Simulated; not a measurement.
Zr4Sb: a bulk modulus from differences

It was reached by relaxing an invented guess, and it needn't be the stable form of this composition.

Level of theory: DFT PBE, scalar-relativistic, plane waves, PAW. Plane waves to 420 eV, a 6×6×6 mesh through Γ for the 10-atom cell and 0.10 eV Gaussian smearing; no spin polarisation.

```yaml
crystal:
  lattice:
    - [6.55115, 0.00000, 0.00000]
    - [0.00000, 6.55115, 0.00000]
    - [0.00000, 0.00000, 5.69567]
  atoms:
    - { symbol: Zr, position: [0.65219, 0.84781, 0.26979] }
    - { symbol: Zr, position: [0.84781, 0.34781, 0.26979] }
    - { symbol: Zr, position: [0.15219, 0.34781, 0.73021] }
    - { symbol: Zr, position: [0.84781, 0.65219, 0.73021] }
    - { symbol: Zr, position: [0.65219, 0.15219, 0.73021] }
    - { symbol: Zr, position: [0.34781, 0.84781, 0.73021] }
    - { symbol: Zr, position: [0.34781, 0.15219, 0.26979] }
    - { symbol: Zr, position: [0.15219, 0.65219, 0.26979] }
    - { symbol: Sb, position: [0.50000, 0.50000, 0.00000] }
    - { symbol: Sb, position: [0.00000, 0.00000, 0.00000] }
```

The cell was set to several volumes, with shape and atoms relaxed at each where symmetry leaves them free. Pressure is positive in compression, and energies count from the lowest row. No row has a gap on its mesh.

```csv
row,V (Å³/atom),P (GPa),ΔE (meV/atom)
1,21.511,15.10,126.2
2,22.244,?,?
3,22.978,6.57,28.7
4,23.711,3.06,6.9
5,24.444,0.00,0.0
6,25.178,-2.67,6.3
7,25.911,-4.97,23.9
8,26.889,-7.57,62.4
```

**Question.** Find B = −V·ΔP/ΔV from rows 4 and 6 and from rows 1 and 3, and from the two its slope B′ and its value B0 at zero pressure.

**Answer.** Rows 4 and 6 give −(23.711 + 25.178)/2 × (-2.67 − (3.06))/(25.178 − 23.711) = 95.5 GPa at a mean pressure of 0.20 GPa. Rows 1 and 3 give −(21.511 + 22.978)/2 × (6.57 − (15.10))/(22.978 − 21.511) = 129.3 GPa at a mean pressure of 10.84 GPa. So B′ = (129.3 − 95.5)/(10.84 − (0.20)) = 3.18 and B0 = 95.5 − 3.18 × (0.20) = 94.9 GPa. A third-order Birch–Murnaghan fit to all the energies gives B0 = 94.8 GPa and B′ = 3.5.

**Question.** Estimate the pressure and energy of row 2.

**Answer.** From row 5, V0 = 24.444 × (1 + (0.00)/94.9) = 24.444 Å³/atom. Murnaghan's form P = (B0/B′)·[(V0/V)^B′ − 1] gives (94.9/3.18) × [(24.444/22.244)^3.18 − 1] = 10.44 GPa; the computed pressure is 10.59 GPa, so the estimate is off by -0.15 GPa. The work of compression from row 3, with the mean of the two pressures, gives ΔE = 28.7 + (10.44 + 6.57)/2 × (22.978 − 22.244)/160.2 × 1000 = 67.7 meV/atom (1 eV/Å³ = 160.2 GPa); the computed value is 67.8 meV/atom.

These runs have no spin–orbit coupling, which can matter for Sb. All volumes keep the k mesh of the relaxed cell. A later test with randomly moved atoms came back to the same energy, though modes that don't fit the test's cell weren't probed.

Wall time of the runs with 10 atoms in the input, where recorded: PBE cell relaxation (2 runs), 22 to 81 s each; PBE fixed-volume relaxation (7 runs), 33 to 98 s each. They ran on one thread of AMD EPYC 9R45 (Zen 5). Launch command: `dft run input.yaml --threads 1 --pin off --max-ram 2560MiB --backend cpu --events-out ev --progress --plain --runs-dir out`. This isn't a like-for-like benchmark. The hosts were shared with other jobs. The program was a development build.
